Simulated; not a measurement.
A crystal relaxed with r2SCAN in a plane-wave code has space group R3m:H (No. 160) and a = 3.191 Å, c = 31.683 Å.

```
atom  site       x       y       z
  Xx    3a  0.0000  0.0000  0.0042
  Xx    3a  0.6667  0.3333  0.0830
  Xx    3a  0.3333  0.6667  0.1619
  In    3a  0.0000  0.0000  0.2491
   N    3a  0.6667  0.3333  0.0234
   N    3a  0.3333  0.6667  0.1023
   N    3a  0.0000  0.0000  0.1804
   N    3a  0.6667  0.3333  0.2790
```

r2SCAN gives a direct gap of 1.72 eV at Γ. The HSE06 gap is direct at Γ: 2.46 eV. Meshes: r2SCAN 10×10×10, HSE06 6×6×6.

Question: Which element is Xx?
A. Ga
B. B
C. Tl
D. Al

Answer: D. Xx is Al: Al3InN4, ordered on the zincblende lattice (R3m) with 8 atoms a cell. Al has 4 N at 1.85–1.94 Å; Al has 4 N at 1.89–1.94 Å; Al has 4 N at 1.89–1.93 Å; In has 4 N at 2.07–2.18 Å; N has 4 Al at 1.89–1.94 Å; N has 3 Al at 1.93 Å and 1 In at 2.18 Å; N has 1 Al at 1.85 Å and 3 In at 2.07 Å.

All values are calculated for a non-magnetic cell, which may be hypothetical.

Spin-orbit coupling is left out.

Run times: 6 timed runs behind this (inputs of 8 atoms) took 6.6 s to 2.8 min of wall time each (median 32 s), on 4 threads of Intel Xeon Platinum 8375C (Ice Lake). The hosts were shared with other jobs. The program was a development build.
